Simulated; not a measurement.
All numbers below come from an electronic-structure code, DFT PBE, scalar-relativistic, plane waves, PAW. Cutoff 420 eV, Γ-centred meshes of about 0.25 Å⁻¹ or finer for metals and 0.3 Å⁻¹ for insulators (2π included), Gaussian smearing. Collinear spin where magnetic atoms keep a moment.

These relaxed cells of Yb4ScTl both derive from the bcc lattice, more or less distorted, and differ in how Yb, Sc and Tl are arranged on its sites.

Cell 1. (no moments)

```cif
data_structure
_symmetry_space_group_name_H-M 'Pmmm'
_symmetry_Int_Tables_number 47
_cell_length_a 3.3134
_cell_length_b 5.4772
_cell_length_c 9.7684
_cell_angle_alpha 90.000
_cell_angle_beta 90.000
_cell_angle_gamma 90.000
_cell_volume 177.28
loop_
_atom_site_label
_atom_site_type_symbol
_atom_site_symmetry_multiplicity
_atom_site_Wyckoff_symbol
_atom_site_fract_x
_atom_site_fract_y
_atom_site_fract_z
_atom_site_occupancy
Yb1 Yb 2 s 0.50000 0.00000 0.66748 1
Yb2 Yb 2 t 0.50000 0.50000 0.16252 1
Sc1 Sc 1 g 0.00000 0.50000 0.50000 1
Tl1 Tl 1 a 0.00000 0.00000 0.00000 1
```

Cell 2. (no moments)

```cif
data_structure
_symmetry_space_group_name_H-M 'P6/mmm'
_symmetry_Int_Tables_number 191
_cell_length_a 5.5184
_cell_length_b 5.5184
_cell_length_c 6.5804
_cell_angle_alpha 90.000
_cell_angle_beta 90.000
_cell_angle_gamma 120.000
_cell_volume 173.54
loop_
_atom_site_label
_atom_site_type_symbol
_atom_site_symmetry_multiplicity
_atom_site_Wyckoff_symbol
_atom_site_fract_x
_atom_site_fract_y
_atom_site_fract_z
_atom_site_occupancy
Yb1 Yb 4 h 0.33333 0.66667 0.75185 1
Sc1 Sc 1 a 0.00000 0.00000 0.00000 1
Tl1 Tl 1 b 0.00000 0.00000 0.50000 1
```

Task: Which ordering is lower in energy, and by how much?

Result: Cell 2 (P6/mmm) is lower; cell 1 (Pmmm) lies 38 meV/atom higher. Cell 2, 28.9 Å³/atom, no gap on its mesh: Yb is surrounded by 5 Yb at 3.19–3.31 Å, 3 Sc at 3.58 Å and 3 Tl at 3.59 Å; around Sc lie 2 Tl at 3.29 Å and 12 Yb at 3.58 Å; around Tl lie 2 Sc at 3.29 Å and 12 Yb at 3.59 Å. Cell 1, 29.5 Å³/atom, no gap on its mesh: around Yb on its first site lie 5 Yb at 3.20–3.31 Å, 4 Sc at 3.59 Å and 2 Tl at 3.65 Å; Yb on its second site is surrounded by 5 Yb at 3.18–3.31 Å, 4 Tl at 3.57 Å and 2 Sc at 3.69 Å; around Sc lie 2 Sc at 3.31 Å and 12 Yb at 3.59–3.69 Å; Tl is surrounded by 2 Tl at 3.31 Å and 12 Yb at 3.57–3.65 Å. Another cell of the search lies lower still, by 28 meV/atom.

Spin–orbit coupling, which can matter for Tl, is left out. The 4f shell of Yb is treated without a Hubbard U. Trial moments fell under 0.15 μB along the way in Pmmm and P6/mmm; another start might hold them. Cells relaxed within their symmetry can be saddle points. Other orderings may lie lower.

Wall times with 6 atoms in the input, where recorded: PBE single point (2 runs), 1.8 to 2.4 min each; PBE cell relaxation (3 runs), 2.2 to 9.3 min each. They ran on one thread of Arm Neoverse V1. Launch command: `dft run input.yaml --threads 1 --pin off --max-ram 2560MiB --backend cpu --events-out ev --progress --plain --runs-dir out`. This isn't a like-for-like benchmark. The hosts were shared, so the times are rough. The program was a development build.
